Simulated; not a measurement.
Method: DFT PBE, scalar-relativistic, plane waves, PAW. Cutoff 420 eV, Γ-centred meshes of about 0.25 Å⁻¹ or finer for metals and 0.3 Å⁻¹ for insulators (2π included), Gaussian smearing. No spin polarisation.

A search over trial structures of La6N gave this relaxed cell.

```yaml
crystal:
  lattice:
    - [3.71316, 0.00000, 0.00000]
    - [-1.85658, 3.21569, 0.00000]
    - [0.00000, 0.00000, 18.90961]
  atoms:
    - { symbol: La, position: [0.33333, 0.66667, 0.41791] }
    - { symbol: La, position: [0.66667, 0.33333, 0.58209] }
    - { symbol: La, position: [0.33333, 0.66667, 0.07482] }
    - { symbol: La, position: [0.66667, 0.33333, 0.92518] }
    - { symbol: La, position: [0.00000, 0.00000, 0.73831] }
    - { symbol: La, position: [0.00000, 0.00000, 0.26169] }
    - { symbol: N, position: [0.00000, 0.00000, 0.00000] }
```

Question: Is it a true minimum?

Answer: As far as tested, yes. The phonons on a 2×2×1 q mesh of the computed 7-atom cell show no imaginary mode. (Phonon run: 12×12×2 k mesh, Gaussian smearing of 0.10 eV.) After random moves of the atoms it relaxes back. The optical modes at Γ run from 18 to 308 cm⁻¹. La on its first site is surrounded by 12 La at 3.65–3.77 Å; La on its second site is surrounded by 3 N at 2.57 Å, 9 La at 3.55–3.71 Å and 3 La at 4.13 Å; La on its third site has 9 La at 3.65–3.71 Å and 3 La at 4.13 Å; around N lie 6 La at 2.57 Å. The phonon run warned that its eigensolver hadn't fully converged.

The cell is a metal run without spin; a magnetic state may lie lower. Phonons of metals hang on the k mesh and the smearing.

Wall times, where recorded: PBE cell relaxation (7 atoms), 6.7 min on one thread; PBE phonon run, 26 min on 3 threads. They ran on Intel Xeon at 2.5 GHz (Skylake/Cascade Lake). Launch command of the longer: `dft run input.yaml --threads 3 --pin off --max-ram 7680MiB --backend cpu --events-out ev --progress --plain --runs-dir out`. Each time covers all that its run computed. The hosts were shared, and the program was a development build.
